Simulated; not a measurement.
All numbers below come from an electronic-structure code, DFT PBE, scalar-relativistic, plane waves, PAW. All cells share a 420 eV cutoff and Γ-centred k meshes spaced at most about 0.3 Å⁻¹ (about 0.25 or finer for metals, 2π included). No spin polarisation.

Temperature and zero-point effects are left out.

**Question.** Order these relaxed structures of Cs2Zr2Ru by energy, lowest first, with the energy over the lowest of them.
A.

```
Cs Zr Ru
1.0
     4.22418    0.00000    0.00000
    -2.11209    3.65824    0.00000
     0.00000    0.00000   13.59007
Cs Zr Ru
2 2 1
Direct
  0.33333 0.66667 0.67703
  0.66667 0.33333 0.32297
  0.33333 0.66667 0.07736
  0.66667 0.33333 0.92264
  0.00000 0.00000 0.00000
```

B.

```
Cs Zr Ru
1.0
     4.83911    0.00000    0.00000
    -2.41955    4.19079    0.00000
     0.00000    0.00000   12.36678
Cs Zr Ru
2 2 1
Direct
  0.00000 0.00000 0.28418
  0.00000 0.00000 0.71582
  0.33333 0.66667 0.00000
  0.66667 0.33333 0.00000
  0.00000 0.00000 0.00000
```

C.

```
Cs Zr Ru
1.0
     4.40401    0.00000    0.00000
     0.00000    4.40401    0.00000
     0.00000    0.00000   12.00462
Cs Zr Ru
2 2 1
Direct
  0.50000 0.50000 0.48068
  0.00000 0.00000 0.08278
  0.50000 0.00000 0.78486
  0.00000 0.50000 0.78486
  0.50000 0.50000 0.89960
```

**Answer.** A (0 meV/atom), C (170 meV/atom), B (227 meV/atom). Forms: A P-3m1; C P4mm; B P6/mmm. Counting all near atoms (those within 1.25 times the shortest distance at each site; a plus sign parts nearer from farther groups; a slash parts the counts of unlike sites): A has Cs 9+3, Zr 3+3, Ru 6; C has Cs 8+1/4+8, Zr 2+4, Ru 4; B has Cs 1, Zr 6, Ru 6. All come from invented guesses. The lowest form computed isn't among them: it has space group P-1 (No. 2), 44.2 Å³/atom and lies 93 meV/atom below the best shown. Even the lowest of the cells shown lies +0.28 eV/atom against the elements.

Cells relaxed within their symmetry can be saddle points. Some types were kept out of the candidates beforehand, so the set may lack a known form.
